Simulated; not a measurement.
This script drives the Python package of the program (0.2.0).

`ta3ru.py`
```python
"""Ta3Ru on common prototypes, each relaxed."""

import warnings

import dft
import numpy as np
import spglib
from tabulate import tabulate


def reo3(a_site, b_site, a):
    return (
        dft.Lattice.cubic(a)
        .space_group(221)
        .atom(a_site, [0, 0, 0])
        .atom(b_site, [0.5, 0, 0])
    )


def cu3au(A, B, a):
    return (
        dft.Lattice.cubic(a)
        .space_group(221)
        .atom(A, [0, 0, 0])
        .atom(B, [0, 0.5, 0.5])
    )


def fe3al(first, second, a):
    return (
        dft.Lattice.fcc(a)
        .space_group(225)
        .atom(first, [0, 0, 0])
        .atom(second, [0.5, 0.5, 0.5])
        .atom(second, [0.25, 0.25, 0.25])
        .primitive()
    )


def solve(name, crystal):
    calc = (
        crystal.calculation()
        .functional("lda")
        .basis(320)
        .accuracy("low")
        .eigensolver("davidson")
        .scf(tolerance=1e-06, max_iterations=150)
        .kpoints(spacing=0.3)
        .occupations("fermi_dirac", width=0.1)
        .stress()
        .band_table()
    )
    calc = calc.relax(force_tolerance=0.03, max_steps=40, cell=True)
    return calc.run(threads=1, pin="off")

def relaxed_twice(name, crystal):
    # the second pass draws mesh and plane waves anew for the relaxed cell
    first = solve(name, crystal)
    again = dft.Crystal(lattice=dft.Lattice.of(first.lattice.cell_ang))
    for site in first.report["lattice"]["sites"]:
        again = again.atom(site["symbol"], site["position_frac"])
    return solve(name, again)


def volume_per_atom(outcome):
    return abs(np.linalg.det(outcome.lattice.cell_ang)) / len(outcome.lattice.sites)


def space_group(outcome):
    sites = outcome.report["lattice"]["sites"]
    kinds = sorted({site["symbol"] for site in sites})
    cell = (outcome.lattice.cell_ang, [site["position_frac"] for site in sites], [kinds.index(site["symbol"]) for site in sites])
    return spglib.get_spacegroup(cell, symprec=0.01)

# a is a first guess in angstrom
warnings.simplefilter("ignore", dft.DeckWarning)

phases = {}
phases["ReO3"] = reo3("Ru", "Ta", 4.43)
phases["Cu3Au"] = cu3au("Ru", "Ta", 4.05)
phases["Fe3Al"] = fe3al("Ru", "Ta", 6.44)

done = {}
for name, crystal in phases.items():
    try:
        done[name] = relaxed_twice(name, crystal)
    except dft.NonConvergedError as error:
        print(name, "did not converge:", str(error)[:120])

energy = {name: o.report["energy_sigma0_ev"] / len(o.lattice.sites) for name, o in done.items()}
lowest = min(energy.values())
rows = [(name, len(o.lattice.sites), 1000 * (energy[name] - lowest), volume_per_atom(o), space_group(o)) for name, o in done.items()]
rows.sort(key=lambda row: row[2])
print(tabulate(rows, headers=["phase", "atoms", "dE (meV/atom)", "V (A^3/atom)", "space group"], floatfmt=".4f", tablefmt="psql"))
print("order:", " < ".join(row[0] for row in rows))
```

It is started by `python ta3ru.py`. How long does it take on 1 thread of AMD EPYC 9R45 96-Core Processor (Zen 5), on a shared host, and how much memory does it need?

It took about 21 s, with a peak of 0.44 GiB, for 6 runs of the engine.

```console
$ python ta3ru.py
+---------+---------+-----------------+----------------+---------------+
| phase   |   atoms |   dE (meV/atom) |   V (A^3/atom) | space group   |
|---------+---------+-----------------+----------------+---------------|
| Fe3Al   |       4 |          0.0000 |        15.9619 | Fm-3m (225)   |
| Cu3Au   |       4 |        351.0687 |        16.4398 | Pm-3m (221)   |
| ReO3    |       4 |       2221.4038 |        26.4606 | Pm-3m (221)   |
+---------+---------+-----------------+----------------+---------------+
order: Fe3Al < Cu3Au < ReO3
```

These settings explore the input space; cutoff and mesh may be short of convergence. The cutoff lies under the one recommended for these potentials. The run is spin-unpolarised. For the metals among these phases the mesh is modest: differences between phases can be off by up to 40 meV an atom. The program warned that this SCF threshold is loose for forces or stresses. Spin-orbit coupling, which matters for elements this heavy, is left out. The cells are built on prototypes, so most aren't the phase found in nature. Rows bear the name of their start, and a relaxation keeps or raises the symmetry. Differences under about 40 meV an atom lie within the error of mesh and functional. The script silences the warnings on its input, which a real study should read.
